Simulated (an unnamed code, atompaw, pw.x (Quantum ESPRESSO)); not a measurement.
What a changed setting does to a pw.x run (sc Ta)

Potential: PAW, atompaw 4.2.0.5, PBE; core [Kr] 4d10 4f14, reference 5s2 5p6 5d3 6s2 6p0; waves: 5s (bound): rc 1.65 bohr; 6s (bound): rc 2.05 bohr; 5p (bound): rc 2.05 bohr; 6p (bound, empty): rc 2.05 bohr; 5d (bound): rc 2.05 bohr; 5d channel at 3.45 Ry: rc 2.05 bohr; local part: bessel scheme, radius 1.70 bohr; core correction: smooth core density matched at 2.00 bohr; augmentation: besselshape compensation charge, radius 1.80 bohr; PAW radius 2.05 bohr; waves and projectors: custom rrkj gramschmidtortho.

The reference run (k-mesh 12³, cutoffs 50/500 Ry, Fermi–Dirac 0.01 Ry, mixing_beta 0.4, conv_thr 1e-9, no spin) gives 0.52 GPa at 20.376 Å³/atom, where all-electron LAPW gives 1.79 GPa. This run, with its own iteration cap, changes k-mesh points per axis to 1, a wrong or extreme entry chosen on purpose.

```
&control
  calculation='scf', prefix='x', pseudo_dir='./', outdir='./tmp', tstress=.true., disk_io='none'
/
&system
  ibrav=0, nat=1, ntyp=1, ecutwfc=50, ecutrho=500, nbnd=14,
  occupations='smearing', smearing='fd', degauss=0.01
/
&electrons
  conv_thr=1e-09, mixing_beta=0.4, electron_maxstep=70
/
ATOMIC_SPECIES
Ta 1.0 Ta.UPF
CELL_PARAMETERS angstrom
  2.73132247 0.00000000 0.00000000
  0.00000000 2.73132247 0.00000000
  0.00000000 0.00000000 2.73132247
ATOMIC_POSITIONS crystal
Ta 0.0000 0.0000 0.0000
K_POINTS automatic
1 1 1 0 0 0
```

```bash
pw.x < Ta.scf.in > Ta.scf.out
```

Question: How does the run end?

Answer: It converges in 10 iterations; the free energy moves by -9.72 eV/atom and the pressure by -10.08 GPa. The result is not a property of the crystal.

```
Message from routine setup:
     using ibrav=0 with symmetry is DISCOURAGED, use correct ibrav instead
     lattice parameter (alat)  =       5.1615  a.u.
     unit-cell volume          =     137.5041 (a.u.)^3
     number of electrons       =        13.00
     number of Kohn-Sham states=           14
     kinetic-energy cutoff     =      50.0000  Ry
     charge density cutoff     =     500.0000  Ry
     scf convergence threshold =      1.0E-09
     Exchange-correlation= SLA PW PBX PBC
     number of k points=     1  Fermi-Dirac smearing, width (Ry)=  0.0100
     iteration #  1     ecut=    50.00 Ry     beta= 0.40
     total energy              =    -727.76465856 Ry
     estimated scf accuracy    <       0.07874647 Ry
     iteration #  2     ecut=    50.00 Ry     beta= 0.40
     total energy              =    -727.77135428 Ry
     estimated scf accuracy    <       0.02700735 Ry
     iteration #  3     ecut=    50.00 Ry     beta= 0.40
     total energy              =    -727.77563215 Ry
     estimated scf accuracy    <       0.00456473 Ry
     [... 4 iterations left out ...]
     iteration #  8     ecut=    50.00 Ry     beta= 0.40
     total energy              =    -727.77583871 Ry
     estimated scf accuracy    <          5.3E-09 Ry
     iteration #  9     ecut=    50.00 Ry     beta= 0.40
     total energy              =    -727.77583873 Ry
     estimated scf accuracy    <          2.3E-09 Ry
     iteration # 10     ecut=    50.00 Ry     beta= 0.40
     the Fermi energy is    13.5409 ev
!    total energy              =    -727.77583873 Ry
     estimated scf accuracy    <          9.1E-10 Ry
     smearing contrib. (-TS)   =      -0.02249341 Ry
     convergence has been achieved in  10 iterations
          total   stress  (Ry/bohr**3)                   (kbar)     P=      -95.52
     Message from routine punch:
     Nothing written, as per user request (disk_io='none')
```

The run took about 5.7 s on one core of a shared host (Intel(R) Xeon(R) 6975P-C, 192 threads, 378 GiB, load 58).

Quantum ESPRESSO was version 7.5.
